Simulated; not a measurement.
**Sn, A15: geometry optimisation**

These are results of DFT, RPBE, plane waves (420 eV) with PAW, scalar-relativistic, not measurements. The PAW files were generated under PBE, with cores re-solved for the functional.

k-point mesh 4×4×4, Fermi-Dirac smearing 0.1 eV, no spin polarisation. Cell and atoms relax.

Starting structure:

```yaml
crystal:
  lattice:
    - [6.07570, 0.00000, 0.00000]
    - [0.00000, 6.07570, 0.00000]
    - [0.00000, 0.00000, 6.07570]
  atoms:
    - { symbol: Sn, position: [0.00000, 0.00000, 0.00000] }
    - { symbol: Sn, position: [0.50000, 0.50000, 0.50000] }
    - { symbol: Sn, position: [0.25000, 0.00000, 0.50000] }
    - { symbol: Sn, position: [0.75000, 0.00000, 0.50000] }
    - { symbol: Sn, position: [0.50000, 0.25000, 0.00000] }
    - { symbol: Sn, position: [0.50000, 0.75000, 0.00000] }
    - { symbol: Sn, position: [0.00000, 0.50000, 0.25000] }
    - { symbol: Sn, position: [0.00000, 0.50000, 0.75000] }
```

What cell does the relaxation end in?

Pm-3n with a = 6.194 Å; 29.70 Å³ per atom against 28.03 at the start (5.9 %).

How much energy does the relaxation gain?

12.0 meV per atom.

Path of the relaxation (the plane waves are chosen anew near the end, which can shift the energy a little):

| step | E − E(final) (meV/atom) | V (Å³/atom) | P (GPa) | max force (eV/Å) |
| --- | --- | --- | --- | --- |
| 0 | 11.97 | 28.035 | 2.48 | 0.000 |
| 1 | 0.86 | 30.012 | -0.43 | 0.000 |
| 2 | 0.33 | 29.701 | -0.04 | 0.000 |
| 3 | 0.00 | 29.701 | -0.05 | 0.000 |

The RPBE relaxation behind this (8 atoms in its input) needed 7.5 s (wall time) on 4 threads of Arm Neoverse V2, with a peak memory of 0.73 GiB. Command: `dft run input.yaml --threads 4 --pin off --max-ram 8192MiB --backend cpu --events-out ev --progress --plain --runs-dir out`. The host was shared, so the time is rough. The program was a development build.
